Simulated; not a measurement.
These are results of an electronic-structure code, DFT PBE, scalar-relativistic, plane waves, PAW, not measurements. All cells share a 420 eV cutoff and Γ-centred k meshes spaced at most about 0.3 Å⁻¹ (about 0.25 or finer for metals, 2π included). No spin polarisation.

All energies are static (0 K, no zero-point motion).

Question: Which of these relaxed structures of Sn2TeS3 is the lowest in energy?
A.

```
CELL_PARAMETERS angstrom
3.74244 2.16070 3.65154
-3.74244 2.16070 3.65154
0.00000 -4.32139 3.65154
ATOMIC_POSITIONS crystal
Sn 0.69029 0.69029 0.69029
Sn 0.30971 0.30971 0.30971
Te 0.00000 0.00000 0.00000
S 0.00000 0.50000 0.00000
S 0.50000 0.00000 0.00000
S 0.00000 0.00000 0.50000
```

B.

```
CELL_PARAMETERS angstrom
4.32446 0.00000 0.00000
-2.16223 3.74509 0.00000
0.00000 0.00000 8.96810
ATOMIC_POSITIONS crystal
Sn 0.33333 0.66667 0.67349
Sn 0.66667 0.33333 0.32651
Te 0.00000 0.00000 0.00000
S 0.00000 0.00000 0.50000
S 0.33333 0.66667 0.16087
S 0.66667 0.33333 0.83913
```

C.

```
CELL_PARAMETERS angstrom
7.05717 0.00000 0.00000
-3.52859 6.11169 0.00000
0.00000 0.00000 3.51797
ATOMIC_POSITIONS crystal
Sn 0.66667 0.33333 0.00000
Sn 0.33333 0.66667 0.00000
Te 0.00000 0.00000 0.00000
S 0.50000 0.00000 0.50000
S 0.00000 0.50000 0.50000
S 0.50000 0.50000 0.50000
```

D.

```
CELL_PARAMETERS angstrom
2.47229 1.42738 7.45089
-2.47229 1.42738 7.45089
0.00000 -2.85476 7.45089
ATOMIC_POSITIONS crystal
Sn 0.09004 0.09004 0.09004
Sn 0.90996 0.90996 0.90996
Te 0.50000 0.50000 0.50000
S 0.00000 0.50000 0.50000
S 0.50000 0.00000 0.50000
S 0.50000 0.50000 0.00000
```

Answer: B. The next of these, A, lies 113 meV/atom higher. Forms: B P-3m1; A R-3m; C P6/mmm; D R-3m. All come from invented guesses.

Spin–orbit coupling, which can matter for Te, is left out. Cells relaxed within their symmetry can be saddle points. Some structure types and database cells were kept out of the candidates from the start, so a known form may be missing.
